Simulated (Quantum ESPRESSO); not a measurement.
# AlN (F-43m): modes at Γ and the response to a field, part 2 of 5

Which modes does AlN (F-43m) have at the zone centre?

Quantum ESPRESSO 7.5; DFT PBE, scalar-relativistic, plane waves, PseudoDojo norm-conserving pseudopotentials.

So far. Step 2 (A first look): A gap of 3.3 eV opens on this mesh, so the crystal is taken as an insulator; the start stands at 4.5 GPa. Step 4 (Self-consistent run for the response): The cell stands at 0.018 GPa, close enough for phonons.

### Step 5. Linear response at Γ

At q = 0 one unit cell holds all displacements; symmetry groups them into irreducible representations that are solved one by one. The response to a field gives ε∞ and the Born charges, which polar modes need.

Input file ph.in:

```
phonons
&inputph
   prefix = 'x'
   outdir = './tmp'
   fildyn = 'g.dyn'
   tr2_ph = 1.0d-18
   epsil = .true.
/
0.000000000000 0.000000000000 0.000000000000
```

Command:

```bash
OMP_NUM_THREADS=1 mpirun -n 4 ph.x -nk 4 -in ph.in > ph.out
```

The log of the run:

```text
[banners, grids, parts of the stress and lines that vanish by symmetry left out]
[banner, memory and clock lines left out]
Program PHONON v.7.5

     ./tmp/x.save/

     IMPORTANT: XC functional enforced from input :
     Exchange-correlation= PBE
                           (   1   4   3   4   0   0   0)
     Any further DFT definition will be discarded
     Please, verify this is what you really want

     G-vector sticks info

     Reading collected, re-writing distributed wavefunctions in ./tmp/

     Number and degeneracy of irreps per q-point
       N         xq(1)         xq(2)         xq(3)   N irreps
       1   0.000000000   0.000000000   0.000000000       2
        3   3

     Calculation of q =    0.0000000   0.0000000   0.0000000

     phonons

     bravais-lattice index     =            0
     lattice parameter (alat)  =       5.8799  a.u.
     unit-cell volume          =     143.7460 (a.u.)^3
     number of atoms/cell      =            2
     number of atomic types    =            2
     kinetic-energy cut-off    =      92.0000  Ry
     charge density cut-off    =     368.0000  Ry
     convergence threshold     =      1.0E-18
     beta                      =       0.7000
     number of iterations used =            4
     Exchange-correlation= PBE
                           (   1   4   3   4   0   0   0)

     celldm(1)=    5.87990  celldm(2)=    0.00000  celldm(3)=    0.00000
     celldm(4)=    0.00000  celldm(5)=    0.00000  celldm(6)=    0.00000

     crystal axes: (cart. coord. in units of alat)
               a(1) = ( -0.7071  0.0000  0.7071 )
               a(2) = (  0.0000  0.7071  0.7071 )
               a(3) = ( -0.7071  0.7071  0.0000 )

     reciprocal axes: (cart. coord. in units 2 pi/alat)
               b(1) = ( -0.7071 -0.7071  0.7071 )
               b(2) = (  0.7071  0.7071  0.7071 )
               b(3) = ( -0.7071  0.7071 -0.7071 )

     Atoms inside the unit cell:

     Cartesian axes

     site n.  atom      mass           positions (alat units)
        1  Al     26.9815   tau(    1) = (    0.00000    0.00000    0.00000  )
        2  N      14.0070   tau(    2) = (   -1.06066    1.06066    1.06066  )

     Computing dynamical matrix for
                    q = (   0.0000000   0.0000000   0.0000000 )

     25 Sym.Ops. (with q -> -q+G )

     G cutoff =  322.2765  (  17153 G-vectors)     FFT grid: ( 36, 36, 36)
     number of k points=    72
                       cart. coord. in units 2pi/alat
        k(    1) = (   0.0000000   0.0000000   0.0000000), wk =   0.0011574
        k(    2) = (  -0.0589256   0.0589256  -0.0589256), wk =   0.0092593
        k(    3) = (  -0.1178511   0.1178511  -0.1178511), wk =   0.0092593
        [... further k-points left out ...]

     PseudoPot. # 1 for Al read from file:
     ./pseudo/Al.upf
     Pseudo is Norm-conserving + core correction, Zval =  3.0
     Using radial grid of 1876 points,  6 beta functions with:
                l(1) =   0
                l(2) =   0
                l(3) =   1
                l(4) =   1
                l(5) =   2
                l(6) =   2

     PseudoPot. # 2 for N  read from file:
     ./pseudo/N.upf
     Pseudo is Norm-conserving + core correction, Zval =  5.0
     Using radial grid of 1058 points,  4 beta functions with:
                l(1) =   0
                l(2) =   0
                l(3) =   1
                l(4) =   1

     Mode symmetry, T_d (-43m)  point group:

     Electric field:
     Dielectric constant
     Born effective charges as d Force / d E

     Atomic displacements:
     There are    2 irreducible representations

     Representation     1      3 modes -  To be done

     Representation     2      3 modes -  To be done

     Alpha used in Ewald sum =   2.8000

     Electric Fields Calculation

      iter #   1   av.it.:   7.1
      thresh= 1.000E-02 alpha_mix =  0.700 |ddv_scf|^2 =  4.436E-08

      iter #   2   av.it.:  12.2
      thresh= 2.106E-05 alpha_mix =  0.700 |ddv_scf|^2 =  1.303E-09

      iter #   3   av.it.:  12.1
      thresh= 3.609E-06 alpha_mix =  0.700 |ddv_scf|^2 =  1.307E-10

      iter #   4   av.it.:  12.1
      thresh= 1.143E-06 alpha_mix =  0.700 |ddv_scf|^2 =  1.471E-12

      iter #   5   av.it.:  12.4
      thresh= 1.213E-07 alpha_mix =  0.700 |ddv_scf|^2 =  1.632E-15

      iter #   6   av.it.:  12.2
      thresh= 4.040E-09 alpha_mix =  0.700 |ddv_scf|^2 =  4.828E-17

      iter #   7   av.it.:  11.8
      thresh= 6.949E-10 alpha_mix =  0.700 |ddv_scf|^2 =  1.121E-18

      iter #   8   av.it.:  12.0
      thresh= 1.059E-10 alpha_mix =  0.700 |ddv_scf|^2 =  6.492E-21

     End of electric fields calculation

          Dielectric constant in cartesian axis

          (       4.581829520       0.000000000      -0.000000000 )
          (       0.000000000       4.581829520       0.000000000 )
          (       0.000000000       0.000000000       4.581829520 )

          Effective charges (d Force / dE) in cartesian axis without acoustic sum rule applied (asr)

           atom    1  Al    Mean Z*:        2.52648
      Ex  (        2.52648       -0.00000       -0.00000 )
      Ey  (        0.00000        2.52648        0.00000 )
      Ez  (       -0.00000        0.00000        2.52648 )
           atom    2  N     Mean Z*:       -2.52632
      Ex  (       -2.52632       -0.00000       -0.00000 )
      Ey  (       -0.00000       -2.52632       -0.00000 )
      Ez  (       -0.00000       -0.00000       -2.52632 )

          Effective charges Sum: Mean:        0.00016
              0.00016       -0.00000       -0.00000
             -0.00000        0.00016       -0.00000
             -0.00000       -0.00000        0.00016

          Effective charges (d Force / dE) in cartesian axis with asr applied:
           atom    1  Al    Mean Z*:        2.52640
      E*x (        2.52640        0.00000       -0.00000 )
      E*y (        0.00000        2.52640        0.00000 )
      E*z (        0.00000        0.00000        2.52640 )
           atom    2  N     Mean Z*:       -2.52640
      E*x (       -2.52640       -0.00000        0.00000 )
      E*y (       -0.00000       -2.52640       -0.00000 )
      E*z (       -0.00000       -0.00000       -2.52640 )

     Representation #   1 modes #   1   2   3

     Self-consistent Calculation

      iter #   1   av.it.:   8.0
      thresh= 1.000E-02 alpha_mix =  0.700 |ddv_scf|^2 =  5.395E-07

      iter #   2   av.it.:  12.6
      thresh= 7.345E-05 alpha_mix =  0.700 |ddv_scf|^2 =  4.990E-09

      iter #   3   av.it.:  12.7
      thresh= 7.064E-06 alpha_mix =  0.700 |ddv_scf|^2 =  1.063E-10

      iter #   4   av.it.:  12.8
      thresh= 1.031E-06 alpha_mix =  0.700 |ddv_scf|^2 =  7.723E-13

      iter #   5   av.it.:  12.5
      thresh= 8.788E-08 alpha_mix =  0.700 |ddv_scf|^2 =  3.636E-15

      iter #   6   av.it.:  12.2
      thresh= 6.030E-09 alpha_mix =  0.700 |ddv_scf|^2 =  8.067E-17

      iter #   7   av.it.:  12.0
      thresh= 8.982E-10 alpha_mix =  0.700 |ddv_scf|^2 =  1.928E-18

      iter #   8   av.it.:  12.2
      thresh= 1.389E-10 alpha_mix =  0.700 |ddv_scf|^2 =  1.884E-20

     End of self-consistent calculation

     Convergence has been achieved

     Representation #   2 modes #   4   5   6

     Self-consistent Calculation

      iter #   1   av.it.:   5.8
      thresh= 1.000E-02 alpha_mix =  0.700 |ddv_scf|^2 =  3.594E-09

      iter #   2   av.it.:  12.8
      thresh= 5.995E-06 alpha_mix =  0.700 |ddv_scf|^2 =  2.484E-10

      iter #   3   av.it.:  12.5
      thresh= 1.576E-06 alpha_mix =  0.700 |ddv_scf|^2 =  3.586E-12

      iter #   4   av.it.:  12.8
      thresh= 1.894E-07 alpha_mix =  0.700 |ddv_scf|^2 =  6.019E-14

      iter #   5   av.it.:  12.7
      thresh= 2.453E-08 alpha_mix =  0.700 |ddv_scf|^2 =  2.761E-16

      iter #   6   av.it.:  12.9
      thresh= 1.662E-09 alpha_mix =  0.700 |ddv_scf|^2 =  1.414E-17

      iter #   7   av.it.:  12.9
      thresh= 3.760E-10 alpha_mix =  0.700 |ddv_scf|^2 =  7.122E-20

     End of self-consistent calculation

     Convergence has been achieved

     Number of q in the star =    1
     List of q in the star:
          1   0.000000000   0.000000000   0.000000000

          Dielectric constant in cartesian axis

          (       4.581829520       0.000000000      -0.000000000 )
          (       0.000000000       4.581829520       0.000000000 )
          (       0.000000000       0.000000000       4.581829520 )

          Effective charges (d Force / dE) in cartesian axis without acoustic sum rule applied (asr)

           atom    1  Al    Mean Z*:        2.52648
      Ex  (        2.52648       -0.00000       -0.00000 )
      Ey  (        0.00000        2.52648        0.00000 )
      Ez  (       -0.00000        0.00000        2.52648 )
           atom    2  N     Mean Z*:       -2.52632
      Ex  (       -2.52632       -0.00000       -0.00000 )
      Ey  (       -0.00000       -2.52632       -0.00000 )
      Ez  (       -0.00000       -0.00000       -2.52632 )

          Effective charges Sum: Mean:        0.00016
              0.00016       -0.00000       -0.00000
             -0.00000        0.00016       -0.00000
             -0.00000       -0.00000        0.00016

          Effective charges (d Force / dE) in cartesian axis with asr applied:
           atom    1  Al    Mean Z*:        2.52640
      E*x (        2.52640        0.00000       -0.00000 )
      E*y (        0.00000        2.52640        0.00000 )
      E*z (        0.00000        0.00000        2.52640 )
           atom    2  N     Mean Z*:       -2.52640
      E*x (       -2.52640       -0.00000        0.00000 )
      E*y (       -0.00000       -2.52640       -0.00000 )
      E*z (       -0.00000       -0.00000       -2.52640 )

     Diagonalizing the dynamical matrix

     q = (    0.000000000   0.000000000   0.000000000 )

 **************************************************************************
     freq (    1) =      -0.051547 [THz] =      -1.719413 [cm-1]
     freq (    2) =      -0.051547 [THz] =      -1.719413 [cm-1]
     freq (    3) =      -0.051547 [THz] =      -1.719413 [cm-1]
     freq (    4) =      19.263527 [THz] =     642.562089 [cm-1]
     freq (    5) =      19.263527 [THz] =     642.562089 [cm-1]
     freq (    6) =      19.263527 [THz] =     642.562089 [cm-1]
 **************************************************************************

     Mode symmetry, T_d (-43m)  point group:

     freq (   1-   3) =         -1.7  [cm-1]   --> T_2  G_15 P_4   I+R
     freq (   4-   6) =        642.6  [cm-1]   --> T_2  G_15 P_4   I+R
```

The job ended after 62 s (4 MPI ranks of Arm Neoverse V2, shared host; 4.1 min of CPU time).

Numbers from this step:

- miss of the charge sum rule: 1.60e-4 e
- largest acoustic frequency at the zone centre before the sum rule: -1.72 cm⁻¹
- highest optical zone-centre mode (no LO-TO term): 642.6 cm⁻¹
- lowest optical zone-centre mode: 642.6 cm⁻¹
- mean high-frequency dielectric constant: 4.582
- largest Born charge in size (third of the trace): 2.526 e

Born charge (rows field, columns displacement), before the sum rule (e), principal values of the symmetric part by kind of site:

```
atom  atoms with these values    low  middle   high   mean
 Al1                        1   2.53    2.53   2.53   2.53
  N2                        1  -2.53   -2.53  -2.53  -2.53
```

In full for Al1:

```
2.53 0.00 0.00
0.00 2.53 0.00
0.00 0.00 2.53
```

High-frequency dielectric tensor:

```
4.58 0.00 0.00
0.00 4.58 0.00
0.00 0.00 4.58
```

The acoustic modes at Γ come out as far as 1.7 cm⁻¹ from zero, where they should vanish, a small numerical error; the Born charges miss their sum rule by 1.6e-4 e, which is good.

### Step 6. Zone-centre analysis

A rigid shift of the crystal must cost nothing, but grids and finite bases break this; the acoustic sum rule is imposed before the matrix is diagonalised again. With Born charges the intensities follow, and the static dielectric tensor.

Input file dynmat.in:

```
&input
   fildyn = 'g.dyn'
   asr = 'simple'
   fileig = 'dynmat.eig'
   lperm = .true.
/
```

Command:

```bash
dynmat.x -in dynmat.in > dynmat.out
```

The log of the run:

```text
[banner, memory and clock lines left out]
Program DYNMAT v.7.5

     Reading Dynamical Matrix from file g.dyn
     ...Force constants read
     ...epsilon and Z* read
     A direction for q was not specified:TO-LO splitting will be absent

     Polarizability (A^3 units)
     multiply by 0.455800 for Clausius-Mossotti correction
         6.071477    0.000000    0.000000
         0.000000    6.071477    0.000000
        -0.000000    0.000000    6.071477

     IR activities are in (D/A)^2/amu units

# mode   [cm-1]    [THz]      IR
    1      0.00    0.0000    0.0000
    2      0.00    0.0000    0.0000
    3      0.00    0.0000    0.0000
    4    642.57   19.2637   15.9706
    5    642.57   19.2637   15.9706
    6    642.57   19.2637   15.9706

Electronic dielectric permittivity tensor (relative, adimensional)
         4.581830    0.000000    0.000000
         0.000000    4.581830    0.000000
        -0.000000    0.000000    4.581830

 ... with zone-center polar mode contributions
         8.454764    0.000000    0.000000
         0.000000    8.454764    0.000000
         0.000000    0.000000    8.454764
```

Wall time 0.51 s (1 thread).

Numbers from this step:

```yaml
mean_static_dielectric_constant: 8.455
```

Unit eigenvectors of the mass-weighted matrix after the sum rule; no LO-TO term. Modes at Γ, with each element's share of the kinetic energy:

```
mode  frequency (cm⁻¹)  symmetry  Al %  N %
   1               0.0  acoustic    66   34
   2               0.0  acoustic    66   34
   3               0.0  acoustic    66   34
   4             642.6        T2    34   66
   5             642.6        T2    34   66
   6             642.6        T2    34   66
```

Displacements in mode 5 (642.6 cm⁻¹), the largest set to 1:
```
Al1  0.00  0.00 -0.52
N2   0.00  0.00  1.00
```

Degenerate modes summed, no LO-TO term. Lines of the infrared spectrum (strongest = 100):

```
position (cm⁻¹)  lines merged  label  IR intensity, relative
            643             3     T2                     100
```

Static dielectric tensor (ions relaxed, fixed cell):

```
8.45 0.00 0.00
0.00 8.45 0.00
0.00 0.00 8.45
```

The rule moves no optical mode by more than 0.1 cm⁻¹.

[end of part 2 of 5]

[Host names and launcher messages were left out of these logs when they were recorded.]

[Logs are printed without paths, hosts, clocks, repeated set-up lines and the standing remarks that a program may print on its own settings, such as how far it seeks lower states.]

[Hosts, paths, dates, database ids (printed as entryN), source tags and the programs' standing remarks are cut or masked in the printed files.]
